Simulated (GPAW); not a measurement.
Crystal: GaF.

```
CELL_PARAMETERS angstrom
0.00000 2.57696 2.57696
2.57696 0.00000 2.57696
2.57696 2.57696 0.00000
ATOMIC_POSITIONS crystal
Ga 0.25000 0.25000 0.25000
F 0.00000 0.00000 0.00000
```

The cell was built by a generator and needn't be a form met in nature.

Base run:

| Quantity | Value |
| --- | --- |
| Program | GPAW 26.7.0 |
| Functional | revPBE |
| Potentials or basis | the program's PAW data sets (release 1.2.1) made for this functional |
| Cutoff | 800 eV |
| Basis | pw |
| k mesh | 9 × 9 × 9 |
| Occupations | fermi-dirac, width 0.05 eV |
| Spin | no spin polarisation |

Its results: band gap on the k mesh 0.99 eV, direct; pressure 14.9 GPa.

Task: The run is repeated on the same cell with these changes: functional from revPBE to RPBE. What comes out?

Result: Band gap on the k mesh 1.00 eV, direct; pressure 15.6 GPa.

Caveats: the mesh misses the band edges, which the band path finds closer together; so large a pressure means that the cell lies far from this level's equilibrium, or that cutoff or potentials fall short (some runs).

Wall-clock times with 2 atoms in the input: RPBE band structure, 32 s; revPBE band structure, 33 s. They ran on one thread of Arm Neoverse V2. The times give a sense of scale, and aren't a controlled comparison. The hosts were shared with other jobs.
